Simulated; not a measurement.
## CrSe single point

input.yaml

```yaml
crystal:
  lattice:
    - [3.637563, 0.0, 0.0]
    - [-1.818781, 3.150227, 0.0]
    - [0.0, 0.0, 6.070341]
  atoms:
    - { symbol: Cr, position: [0.0, 0.0, 0.0] }
    - { symbol: Cr, position: [0.0, 0.0, 0.5] }
    - { symbol: Se, position: [0.33333, 0.66667, 0.25] }
    - { symbol: Se, position: [0.66666, 0.33333, 0.75] }
  symmetry: { tolerance: 0.0003 }
kpoints:
  mp_grid: { grid: [11, 11, 6], shift: [0, 0, 0] }
  band_path:
    path:
      - [0.0, 0.0, 0.0]
      - [0.5, 0.0, 0.0]
      - [0.33333333, 0.33333333, 0.0]
      - [0.0, 0.0, 0.0]
      - [0.0, 0.0, 0.5]
      - [0.5, 0.0, 0.5]
      - [0.33333333, 0.33333333, 0.5]
      - [0.0, 0.0, 0.5]
      - [0.5, 0.0, 0.5]
      - [0.5, 0.0, 0.0]
      - [0.33333333, 0.33333333, 0.5]
    npoints: 6
magnetization:
  spin_polarized: false
scf:
  occupations: { method: fermi_dirac }
  lower_state_search: "off"
  max_iter: 200
hamiltonian:
  pseudopotentials: { kind: paw }
  xc: r2scan
basis:
  ecutwfc: 500
  fft_grid_basis: typed
output:
  forces: true
  stress: true
  eigenvalues: true
  bader: true
  populations: true
  elf: true
  write_potential: true
  volumetric_format: npy
  dos:
    e_range: [-12, 8]
    de: 0.05
    projected: { site_lists: { Cr: [Cr], Se: [Se] } }
checkpoint:
  read: saved_state
```

The saved state is an earlier solution for the same cell, perhaps on another mesh. 

Parts of the output:

```
Warning: the atoms were moved onto the symmetric positions of the space group found under crystal.symmetry.tolerance 3.0e-4 (fractional; no operation is sought that the atoms, as they stand in a round, miss by more than twice it, and no atom is moved by as much as it), and the run uses the moved positions.
Pseudopotentials: kind: paw
Pseudopotential: Cr, paw, valence charge 14, recommended cutoff 500 eV (meta_gga), Cr.paw
Pseudopotential: Se, paw, valence charge 16, recommended cutoff 500 eV (meta_gga), Se.paw
Functional definition: r2SCAN
  exchange = r2scan_x(k0 = k0, k1 = k1, a1 = a1)
  correlation = r2scan_c
Crystal: 4 atoms, lattice volume = 69.561 Å³
Basis set: ecut = 500 eV, 1763 PW (Γ), exchange–correlation on 108×108×180 points (64 copies of the dense FFT grid, shifted against one another)
Bands: 36, of which v1, the nominal top of the filled ones, is band 30 counted from 1 (29 counted from 0)
Symmetry: 24 space group operations
Space group: P63/mmc (ITA 194), of the structure as read, at distance tolerance 1.2e-3 Å
k-points: 64 of 726
Initial density: read from a saved state, or passed on in memory by an earlier SCF of this step, an earlier step, the calling program or the single point that the run made first
Functional: x = r2scan, c = r2scan; τ floored in thin density (d = 2e-4 eV/Å³)
Free energy (F): -17720.7652 eV
Harris-Foulkes:  -17720.7652 eV  (|F-HF|=2.94e-7)
Internal energy: -17720.4830 eV  (E = F + TS)
E sigma→0 (E₀):  -17720.6241 eV
Entropy (-TS):   -0.2822 eV (-70.556 meV/atom)
Fermi energy:    13.3012 eV
--- Per-component energies (eV) ---
  E_band       = -1148.7097
  E_kinetic    = 922.8496
  E_local      = -7211.2538  (includes V_loc(G=0)·N_el)
  E_nonlocal   = -1024.6969
  E_hartree    = 3411.8530
  E_xc         = -467.9593
  E_vxc        = -605.2958  (∫ρ·V_xc dr)
  E_paw        = -6260.5784  (= ΣΔE_a)
  E_vpaw       = -88.6615  (= ΣTr[D̂ρ^β])
  E_aug_tail   = 0.0000  (compensation charges beyond the density's cutoff)
  E_vtau       = 34.6382  (kinetic-family band-sum trace: ∫τ·v_τ [+ j·A + Jᵃ·Aᵃ] dr)
  E_ewald      = -7086.6230
  E_core_change = -4.0742  (= ΣΔE_core)
  E_smearing   = -0.2822  (= −TS)
--- Stress (GPa, compression-positive) ---
      -12.7931       0.0000       0.0000
        0.0000     -12.7931       0.0000
        0.0000       0.0000     -14.9399
  P = ⅓ Tr σ = -13.5087 GPa (-135.087 kbar)
--- Bader charges: 4 sites ---
  site symbol  charge [e]  shift [e]
     0     Cr      1.0176     0.0017
     1     Cr      1.0176     0.0017
     2     Se     -1.0176     0.0017
     3     Se     -1.0176     0.0017
```

Origin: a known structure type with other elements, at an estimated volume, so it need not be a known compound. Caveats: no spin polarisation, so a magnetic state may lie lower.

Timing: the run behind this (4 atoms in its input) needed 56 s of wall time on one thread (processor not recorded). The program was a development build.
